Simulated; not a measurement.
Relaxing ytterbium (A15)

Level of theory: DFT, RPBE, plane waves (420 eV) with PAW, scalar-relativistic. (PAW data from PBE, frozen cores regenerated.)

k-point mesh 4×4×4, Fermi-Dirac smearing 0.1 eV, no spin polarisation. Cell and atoms relax.

Starting structure:

```yaml
crystal:
  lattice:
    - [6.9121788639, 0.0, 0.0]
    - [0.0, 6.9121788639, 0.0]
    - [0.0, 0.0, 6.9121788639]
  atoms:
    - { symbol: Yb, position: [0.0, 0.0, 0.0] }
    - { symbol: Yb, position: [0.5, 0.5, 0.5] }
    - { symbol: Yb, position: [0.25, 0.0, 0.5] }
    - { symbol: Yb, position: [0.75, 0.0, 0.5] }
    - { symbol: Yb, position: [0.5, 0.25, 0.0] }
    - { symbol: Yb, position: [0.5, 0.75, 0.0] }
    - { symbol: Yb, position: [0.0, 0.5, 0.25] }
    - { symbol: Yb, position: [0.0, 0.5, 0.75] }
hamiltonian:
  xc: rpbe
  pseudopotentials:
    kind: paw
    paw:
      Yb: "pseudopotentials/Yb.paw"
basis:
  ecutwfc: 420
  fft_grid_basis: typed
kpoints:
  mp_grid: { grid: [4, 4, 4], shift: [0, 0, 0] }
magnetization:
  spin_polarized: false
scf:
  occupations: { method: fermi_dirac, width: 0.1 }
relax:
  max_steps: 60
  f_tol: 0.01
  cell: {}
output:
  write_density: true
  write_potential: true
  elf: true
  volumetric_format: npy
```

Question: The pressure at the start is -0.7 GPa. By how much does the volume change?

Answer: From 41.28 to 39.34 Å³ per atom, -4.7 %. The final cell has a = 6.802 Å.

Question: How much energy does the relaxation gain?

Answer: 4.3 meV per atom.

Time and hardware: the RPBE relaxation behind this (8 atoms in its input) needed 47 s on 4 threads of Arm Neoverse N1, with a peak memory of 1.1 GiB. The command was `dft run input.yaml --threads 4 --pin off --max-ram 8192MiB --backend cpu --events-out ev --progress --plain --runs-dir out`. The host was shared, so the time is rough. The program was a development build.
